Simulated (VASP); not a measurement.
# Mg2ZnO3 (Immm) in VASP: notebook

The runs below take Mg2ZnO3 through relaxation of cell and atoms, with PBE.

Program: VASP 6.6.1. These are calculated values, not measurements. Logs are shortened: lines on timing, memory, paths and dates and some standing lists are left out, and cuts for length are marked.

### Step 1. Starting point

It takes space group Immm (No. 71, orthorhombic). Conventional cell: a = 3.028 Å, b = 4.274 Å, c = 9.054 Å, α = 90.00°, β = 90.00°, γ = 90.00°. Around Mg (site symmetry mm2) lie 6 O at 2.11 to 2.14 Å. Zn (site symmetry mmm) has 6 O at 2.14 to 2.17 Å as nearest neighbours. Around O (site symmetry mm2) lie 4 Mg at 2.11 to 2.14 Å and 2 Zn at 2.17 Å. Around O (site symmetry mmm) lie 4 Mg at 2.13 Å and 2 Zn at 2.14 Å.

The cell was built by a generator and needn't be a form met in nature.

### Step 2. Relaxation of cell and atoms, PBE

INCAR reads:

```
SYSTEM = Mg2ZnO3
  PREC = Accurate
  ENCUT = 520
  EDIFF = 1E-6
  ISMEAR = 0
  SIGMA = 0.03
  LREAL = .False.
  LASPH = .True.
  NELM = 120
  ALGO = Normal
  ISIF = 3
  LWAVE = .False.
  LCHARG = .False.
  GGA = PE
  IBRION = 2
  NSW = 90
  EDIFFG = -0.01
  KPAR = 4
```

KPOINTS reads:

```
Automatic mesh
0
Gamma
  10 10 10
  0 0 0
```

POSCAR reads:

```
Mg2ZnO3
1.0
   -1.5140000000      2.1370000000      4.5270000000
    1.5140000000     -2.1370000000      4.5270000000
    1.5140000000      2.1370000000     -4.5270000000
Mg Zn O
2 1 3
Direct
    0.3345482700      0.3345482700      0.0000000000
    0.6654517300      0.6654517300      0.0000000000
    0.0000000000      0.0000000000      0.0000000000
    0.1716368500      0.6716368500      0.5000000000
    0.8283631500      0.3283631500      0.5000000000
    0.5000000000      0.0000000000      0.5000000000
```

Potentials or basis: VASP PAW PBE potentials, release 64 (Mg, Zn, O).

On the command line:

```sh
$ cat potpaw_PBE.64/Mg/POTCAR potpaw_PBE.64/Zn/POTCAR potpaw_PBE.64/O/POTCAR > POTCAR
$ mpirun -np 4 vasp_std > vasp.out
```

OUTCAR:

```text
SYSTEM = Mg2ZnO3
   PREC = Accurate
   ENCUT = 520
   EDIFF = 1E-6
   ISMEAR = 0
   LREAL = .False.
   LASPH = .True.
   NELM = 120
   ISIF = 3
   GGA = PE
   IBRION = 2
   NSW = 90
   EDIFFG = -0.01

 ion  position               nearest neighbor table
   1  0.335  0.335  0.000-   4 2.11   4 2.11   6 2.13   6 2.13   5 2.14   5 2.14   2 3.00   3 3.02
                             3 3.02   3 3.02   3 3.02   3 3.03   2 3.03   2 3.03   2 3.03   2 3.03
   2  0.665  0.665  0.000-   5 2.11   5 2.11   6 2.13   6 2.13   4 2.14   4 2.14   1 3.00   3 3.02
                             3 3.02   3 3.02   3 3.02   3 3.03   1 3.03   1 3.03   1 3.03   1 3.03
   3  0.000  0.000  0.000-   6 2.14   6 2.14   4 2.17   4 2.17   5 2.17   5 2.17   2 3.02   2 3.02
                             2 3.02   1 3.02   1 3.02   1 3.02   2 3.02   1 3.02   2 3.03   1 3.03
   4  0.172  0.672  0.500-   1 2.11   1 2.11   2 2.14   2 2.14   3 2.17   3 2.17
   5  0.828  0.328  0.500-   2 2.11   2 2.11   1 2.14   1 2.14   3 2.17   3 2.17
   6  0.500  0.000  0.500-   2 2.13   1 2.13   2 2.13   1 2.13   3 2.14   3 2.14

  LATTYP: Found a body centered orthorhombic cell.
 ALAT       =     3.0280000000
 B/A-ratio  =     1.4114927345
 C/A-ratio  =     2.9900924703

  Lattice vectors:

 A1 = (  -1.5140000000,   2.1370000000,   4.5270000000)
 A2 = (   1.5140000000,  -2.1370000000,   4.5270000000)
 A3 = (   1.5140000000,   2.1370000000,  -4.5270000000)

Analysis of symmetry for initial positions (statically):
=====================================================================
 Subroutine PRICEL returns:
 Original cell was already a primitive cell.

 Routine SETGRP: Setting up the symmetry group for a
 body centered orthorhombic supercell.

 Subroutine GETGRP returns: Found  8 space group operations
 (whereof  8 operations were pure point group operations)
 out of a pool of  8 trial point group operations.

The static configuration has the point symmetry D_2h.

Analysis of symmetry for dynamics (positions and initial velocities):
=====================================================================
 Subroutine PRICEL returns:
 Original cell was already a primitive cell.

 Routine SETGRP: Setting up the symmetry group for a
 body centered orthorhombic supercell.

 Subroutine GETGRP returns: Found  8 space group operations
 (whereof  8 operations were pure point group operations)
 out of a pool of  8 trial point group operations.

The dynamic configuration has the point symmetry D_2h.

 Subroutine INISYM returns: Found  8 space group operations
 (whereof  8 operations are pure point group operations),
 and found     1 'primitive' translations

----------------------------------------------------------------------------------------

                                     Primitive cell

  volume of cell :      58.5869

  direct lattice vectors                    reciprocal lattice vectors
    -1.514000000  2.137000000  4.527000000     0.000000000  0.233972859  0.110448421
     1.514000000 -2.137000000  4.527000000     0.330250991  0.000000000  0.110448421
     1.514000000  2.137000000 -4.527000000     0.330250991  0.233972859  0.000000000

  length of vectors
     5.229980306  5.229980306  5.229980306     0.258731816  0.348230628  0.404733265

  position of ions in fractional coordinates (direct lattice)
     0.334548270  0.334548270  0.000000000
     0.665451730  0.665451730  0.000000000
     0.000000000  0.000000000  0.000000000
     0.171636850  0.671636850  0.500000000
     0.828363150  0.328363150  0.500000000
     0.500000000  0.000000000  0.500000000

  ion indices of the primitive-cell ions
   primitive index   ion index
                 1           1
                 2           2
                 3           3
                 4           4
                 5           5
                 6           6

----------------------------------------------------------------------------------------

 KPOINTS: Automatic mesh

Automatic generation of k-mesh.
 Grid dimensions read from file:
 generate k-points for:   10   10   10

 Generating k-lattice:

  Cartesian coordinates                     Fractional coordinates (reciprocal lattice)
     0.000000000  0.023397286  0.011044842     0.100000000  0.000000000  0.000000000
     0.033025099  0.000000000  0.011044842     0.000000000  0.100000000 -0.000000000
     0.033025099  0.023397286  0.000000000     0.000000000 -0.000000000  0.100000000

  Length of vectors
     0.025873182  0.034823063  0.040473326

  Shift w.r.t. Gamma in fractional coordinates (k-lattice)
     0.000000000  0.000000000  0.000000000

 Subroutine IBZKPT returns following result:
 ===========================================

 Found    171 irreducible k-points:

 Following reciprocal coordinates:
            Coordinates               Weight
  0.000000  0.000000  0.000000      1.000000
  0.100000 -0.000000  0.000000      4.000000
  0.200000 -0.000000  0.000000      4.000000
  0.300000  0.000000 -0.000000      4.000000
  0.400000 -0.000000  0.000000      4.000000
  0.500000 -0.000000  0.000000      2.000000
[... 16 lines left out ...]
 -0.400000  0.200000  0.000000      8.000000
 -0.300000  0.200000  0.000000      8.000000
 [... further k-points ...]
   k-points           NKPTS =    171   k-points in BZ     NKDIM =    171   number of bands    NBANDS=     21
   number of dos      NEDOS =    301   number of ions     NIONS =      6
   total plane-waves  NPLWV =  64000
   dimension x,y,z NGX =    40 NGY =   40 NGZ =   40
   dimension x,y,z NGXF=    80 NGYF=   80 NGZF=   80
   ions per type =               2   1   3
   NGX,Y,Z   is equivalent  to a cutoff of  12.71, 12.71, 12.71 a.u.
   NGXF,Y,Z  is equivalent  to a cutoff of  25.43, 25.43, 25.43 a.u.
 SYSTEM =  Mg2ZnO3
   PREC   = accura    normal or accurate (medium, high low for compatibility)
   ISTART =      0    job   : 0-new  1-cont  2-samecut
   ICHARG =      2    charge: 1-file 2-atom 10-const
   ISPIN  =      1    spin polarized calculation?
   LNONCOLLINEAR =      F non collinear calculations
   LSORBIT =      F    spin-orbit coupling
   LASPH  =      T    aspherical Exc in radial PAW
   ENCUT  =  520.0 eV  38.22 Ry    6.18 a.u.   9.72  9.72  9.72*2*pi/ulx,y,z
   NELM   =    120;   NELMIN=  2; NELMDL= -5     # of ELM steps
   EDIFF  = 0.1E-05   stopping-criterion for ELM
   LREAL  =      F    real-space projection
   EDIFFG = -.1E-01   stopping-criterion for IOM
   NSW    =     90    number of steps for IOM
   IBRION =      2    ionic relax: 0-MD 1-quasi-New 2-CG
   NFREE  =      1    steps in history (QN), initial steepest desc. (CG)
   ISIF   =      3    stress and relaxation
   ISYM   =      2    0-nonsym 1-usesym 2-fastsym
   POTIM  = 0.5000    time-step for ionic-motion
   TEBEG  =    0.0;   TEEND  =   0.0 temperature during run
   PSTRESS=    0.0 pullay stress
   NELECT =      34.0000    total number of electrons
   NUPDOWN=      -1.0000    fix difference up-down
   EMIN   =  10.00;   EMAX   =-10.00  energy-range for DOS
   EFERMI =   0.00;   METHOD = LEGACY
   ISMEAR =     0;   SIGMA  =   0.03  broadening in eV -4-tet -1-fermi 0-gaus
   EFERMI_NEDOS =   21; number of points for ismear=-14 and -15
   IALGO  =     38    algorithm
   IMIX   =      4    mixing-type and parameters
     AMIX     =   0.40;   BMIX     =  1.00
     AMIX_MAG =   1.60;   BMIX_MAG =  1.00
  volume/ion in A,a.u.               =       9.76        65.89
  Fermi-wavevector in a.u.,A,eV,Ry     =   1.365529  2.580475 25.370358  1.864669
  Thomas-Fermi vector in A             =   2.491749
   LORBIT       =      0    0 simple, 1 ext, 2 COOP (PROOUT), +10 PAW based schemes
   GGA     = PE    functional components
   LHFCALC =     F    Hartree Fock is set to
   AEXX    =    0.0000 exact exchange contribution
   IVDW    =     0    specifies the selected vdW correction
   LEPSILON=     F    determine dielectric tensor
   LRPA    =     F    only Hartree local field effects (RPA)
 conjugate gradient relaxation of ions
 non-spin polarized calculation
 Gauss-broadening in eV      SIGMA  =   0.03
  energy-cutoff  :      520.00
  volume of cell :       58.59
 maximum number of plane-waves:      1602
   NGX = 19   NGY = 19   NGZ = 19

--------------------------------------- Ionic step        1  -------------------------------------------

 number of electron      33.9999993 magnetization

 Free energy of the ion-electron system (eV)
  ---------------------------------------------------
  ext. energy  EPLUGINS =         0.00000000
  ---------------------------------------------------
  free energy    TOTEN  =       -32.48982429 eV

  energy without entropy =      -32.48982429  energy(sigma->0) =      -32.48982429

------------------------ aborting loop because EDIFF is reached ----------------------------------------

  FORCE on cell =-STRESS in cart. coord.  units (eV):
  Direction    XX          YY          ZZ          XY          YZ          ZX
  --------------------------------------------------------------------------------------
  -------------------------------------------------------------------------------------
  Total        0.0721091      0.0992240      0.2347382      0.0000000      0.0000000      0.0000000
  in kB        1.9719684      2.7134792      6.4193854      0.0000000      0.0000000      0.0000000
  external PRESSURE =       3.7016110 kB  Pullay stress =       0.0000000 kB
[... 185 lines left out ...]
  energy  without entropy=      -32.4901249421  energy(sigma->0) =      -32.49012494

--------------------------------------- Ionic step        6  -------------------------------------------

 number of electron      33.9999993 magnetization

 Free energy of the ion-electron system (eV)
  ---------------------------------------------------
  ext. energy  EPLUGINS =         0.00000000
  ---------------------------------------------------
  free energy    TOTEN  =       -32.49015317 eV

  energy without entropy =      -32.49015317  energy(sigma->0) =      -32.49015317

 E-fermi :   3.1206     XC(G=0): -11.3399

 val. band max:        2.9918853935   @ k =   0.5000   0.1000   0.0000
 cond. band min:       5.6692066043   @ k =   0.0000   0.0000   0.0000
 fundamental gap:      2.6773212108
 Fermi energy:         3.1205986005

 k-point     1 :       0.0000    0.0000    0.0000
  band No.  band energies     occupation
      1     -14.7446      2.00000
      2     -13.3847      2.00000
      3     -13.2324      2.00000
      4      -2.3478      2.00000
      5      -1.8719      2.00000
      6      -1.7790      2.00000
[... 550 lines left out ...]
      5      -2.2081      2.00000
      6      -1.9769      2.00000
[... 13 lines left out ...]
     20      11.8713      0.00000
     21      12.6232      0.00000

 [... further k-points ...]
[... 5 lines left out ...]
  --------------------------------------------------------------------------------------
  -------------------------------------------------------------------------------------
  Total        0.0009207     -0.0173283      0.0039123      0.0000000      0.0000000      0.0000000
  in kB        0.0251190     -0.4727388      0.1067313      0.0000000      0.0000000      0.0000000
  external PRESSURE =      -0.1136295 kB  Pullay stress =       0.0000000 kB
[... 21 lines left out ...]
  FREE ENERGIE OF THE ION-ELECTRON SYSTEM (eV)
  ---------------------------------------------------
  free  energy   TOTEN  =       -32.4901531732 eV

  energy  without entropy=      -32.4901531732  energy(sigma->0) =      -32.49015317

 reached required accuracy - stopping structural energy minimisation
```

It took 3.8 min on 4 MPI ranks of Intel Xeon Platinum 8488C (Sapphire Rapids), shared host; peak memory 0.4 GiB.

Results:

```yaml
Free_energy: -32.4902 eV
Relaxed_volume: 9.79 Å³/atom
Relaxed_cell: a = 5.238 Å, b = 5.238 Å, c = 5.238 Å, α = 146.39°, β = 131.83°, γ = 60.02°
Space_group_after_relaxing_to_0.05_Å: Immm (No. 71)
Energy_gained_by_relaxing: 0.1 meV/atom
Ionic_steps: 6
Pressure_after_relaxing: 0.0 GPa
Band_gap_on_the_k_mesh: 2.68 eV, indirect (least direct gap 3.29 eV)
```

Forces on the atoms (eV/Å):
```
Mg   0.000  0.000 -0.002
Mg   0.000  0.000  0.002
Zn   0.000  0.000  0.000
O    0.000  0.000  0.000
O    0.000  0.000  0.000
O    0.000  0.000  0.000
```

Step by step:
```csv
step,energy change (eV),largest force (eV/Å),pressure (GPa),volume (Å³)
1,0.0000,0.0256,0.37,58.59
2,-0.0003,0.0080,-0.15,58.78
3,-0.0003,0.0101,-0.11,58.75
4,-0.0003,0.0113,-0.02,58.74
5,-0.0003,0.0107,-0.07,58.75
6,-0.0003,0.0020,-0.01,58.73
```

Final structure:
```xyz
6
Lattice="-1.5143 2.1377 4.5356 1.5143 -2.1377 4.5356 1.5143 2.1377 -4.5356" Properties=species:S:1:pos:R:3 pbc="T T T"
Mg    0.0000    0.0000    3.0331
Mg    1.5143    2.1377    1.5025
Zn    0.0000    0.0000    0.0000
O     1.5143    0.0000    1.5562
O     0.0000    2.1377    2.9794
O     0.0000    2.1377    0.0000
```

A k mesh can miss the band edges.

### Step 3. Relaxation of cell and atoms, PBE

This run uses another cell than the first one, of 9.79 Å³/atom, 1.002 times its volume.

Changes to INCAR since step 2:

```diff
@@ -3,3 +3,3 @@
   ENCUT = 520
-  EDIFF = 1E-6
+  EDIFF = 1E-7
   ISMEAR = 0
@@ -15,4 +15,5 @@
   IBRION = 2
-  NSW = 90
-  EDIFFG = -0.01
+  NSW = 60
+  EDIFFG = -0.005
+  POTIM = 0.3
   KPAR = 4
```

KPOINTS is that of step 2.

POSCAR reads:

```
Mg2ZnO3                                 
1.0
   -1.5142767524      2.1377017238      4.5355909028
    1.5142767524     -2.1377017238      4.5355909028
    1.5142767524      2.1377017238     -4.5355909028
  Mg              Zn              O             
     2     1     3
Direct
     0.3343658241097592    0.3343658241097592    0.0000000000000000
     0.6656341758902409    0.6656341758902409    1.0000000000000000
     0.0000000000000000    0.0000000000000000    0.0000000000000000
     0.1715507762843199    0.6715507762843199    0.5000000000000000
     0.8284492237156801    0.3284492237156801    0.5000000000000000
     0.5000000000000000    0.0000000000000000    0.5000000000000000
```

Potentials or basis: VASP PAW PBE potentials, release 64 (Mg, Zn, O).

On the command line:

```sh
$ cat potpaw_PBE.64/Mg/POTCAR potpaw_PBE.64/Zn/POTCAR potpaw_PBE.64/O/POTCAR > POTCAR
$ mpirun -np 4 vasp_std > vasp.out
```

OUTCAR:

```text
SYSTEM = Mg2ZnO3
   PREC = Accurate
   ENCUT = 520
   EDIFF = 1E-7
   ISMEAR = 0
   LREAL = .False.
   LASPH = .True.
   NELM = 120
   ISIF = 3
   GGA = PE
   IBRION = 2
   NSW = 60
   EDIFFG = -0.005
   POTIM = 0.3

 ion  position               nearest neighbor table
   1  0.334  0.334  0.000-   4 2.12   4 2.12   6 2.13   6 2.13   5 2.14   5 2.14   2 3.00   3 3.02
                             3 3.02   3 3.02   3 3.02   3 3.03   2 3.03   2 3.03   2 3.03   2 3.03
   2  0.666  0.666  0.000-   5 2.12   5 2.12   6 2.13   6 2.13   4 2.14   4 2.14   1 3.00   3 3.02
[... 793 lines left out ...]
  Total        0.0051857     -0.0135495      0.0090688      0.0000000      0.0000000      0.0000000
  in kB        0.1414731     -0.3696474      0.2474077      0.0000000      0.0000000      0.0000000
  external PRESSURE =       0.0064112 kB  Pullay stress =       0.0000000 kB

 VOLUME and BASIS-vectors are now :
 -----------------------------------------------------------------------------
  energy-cutoff  :      520.00
  volume of cell :       58.73
      direct lattice vectors                 reciprocal lattice vectors
    -1.514276752  2.137701724  4.535590903     0.000000000  0.233896055  0.110239219
     1.514276752 -2.137701724  4.535590903     0.330190633  0.000000000  0.110239219
     1.514276752  2.137701724 -4.535590903     0.330190633  0.233896055  0.000000000

 POSITION                                       TOTAL-FORCE (eV/Angst)
 -----------------------------------------------------------------------------------
      0.00000      0.00000      3.03309        -0.000000     -0.000000     -0.001984
      0.00000      0.00000      6.03809         0.000000      0.000000      0.001984
      0.00000      0.00000      0.00000        -0.000000      0.000000     -0.000000
      1.51428      0.00000      1.55617         0.000000      0.000000      0.000124
     -0.00000      2.13770      2.97942        -0.000000      0.000000     -0.000124
      0.00000      2.13770      0.00000        -0.000000      0.000000     -0.000000
 -----------------------------------------------------------------------------------
    total drift:                                0.000000      0.000000     -0.000000

  FREE ENERGIE OF THE ION-ELECTRON SYSTEM (eV)
  ---------------------------------------------------
  free  energy   TOTEN  =       -32.4903184573 eV

  energy  without entropy=      -32.4903184573  energy(sigma->0) =      -32.49031846

 reached required accuracy - stopping structural energy minimisation
```

OSZICAR:

```text
N       E                     dE             d eps       ncg     rms          rms(c)
DAV:   1     0.289456643245E+03    0.28946E+03   -0.17425E+04  7190   0.188E+03
DAV:   2    -0.770661402303E+01   -0.29716E+03   -0.28209E+03  8387   0.422E+02
DAV:   3    -0.368292665194E+02   -0.29123E+02   -0.28835E+02  8447   0.139E+02
DAV:   4    -0.373988216856E+02   -0.56956E+00   -0.56848E+00  8617   0.206E+01
DAV:   5    -0.374053298130E+02   -0.65081E-02   -0.65068E-02  8347   0.227E+00    0.136E+01
DAV:   6    -0.323452603154E+02    0.50601E+01   -0.20712E+01 11155   0.775E+01    0.702E+00
DAV:   7    -0.325355798034E+02   -0.19032E+00   -0.29894E+00  7585   0.159E+01    0.445E+00
DAV:   8    -0.325456192028E+02   -0.10039E-01   -0.83539E-01 10772   0.101E+01    0.151E+00
DAV:   9    -0.324878711533E+02    0.57748E-01   -0.22776E-01 11955   0.912E+00    0.214E-01
DAV:  10    -0.324902589091E+02   -0.23878E-02   -0.33785E-02  8047   0.133E+00    0.107E-01
DAV:  11    -0.324903356606E+02   -0.76751E-04   -0.51049E-04  8865   0.300E-01    0.624E-02
DAV:  12    -0.324903129334E+02    0.22727E-04   -0.37040E-04 10703   0.416E-01    0.173E-02
DAV:  13    -0.324903189693E+02   -0.60359E-05   -0.58752E-05 11004   0.142E-01    0.956E-03
DAV:  14    -0.324903183788E+02    0.59054E-06   -0.12334E-05  9710   0.401E-02    0.134E-03
DAV:  15    -0.324903184822E+02   -0.10336E-06   -0.95783E-07  9635   0.125E-02    0.755E-04
DAV:  16    -0.324903184573E+02    0.24887E-07   -0.13216E-07  5121   0.326E-03
   1 F= -.32490318E+02 E0= -.32490318E+02  d E =-.324903E+02
```

It took 2 min on 4 MPI ranks of Intel Xeon Platinum 8488C (Sapphire Rapids), shared host; peak memory 0.39 GiB.

Results:

| Item | Value |
| --- | --- |
| Free energy | -32.4903 eV |
| Pressure after relaxing | 0.0 GPa |
| Band gap on the k mesh | 2.68 eV, indirect (least direct gap 3.29 eV) |

Final structure:
```
Mg Zn O
1.0
    -1.51428    2.13770    4.53559
     1.51428   -2.13770    4.53559
     1.51428    2.13770   -4.53559
Mg Zn O
2 1 3
Direct
  0.33437 0.33437 0.00000
  0.66563 0.66563 0.00000
  0.00000 0.00000 0.00000
  0.17155 0.67155 0.50000
  0.82845 0.32845 0.50000
  0.50000 0.00000 0.50000
```

Caveat: the relaxation stopped at its first step, so nothing moved.
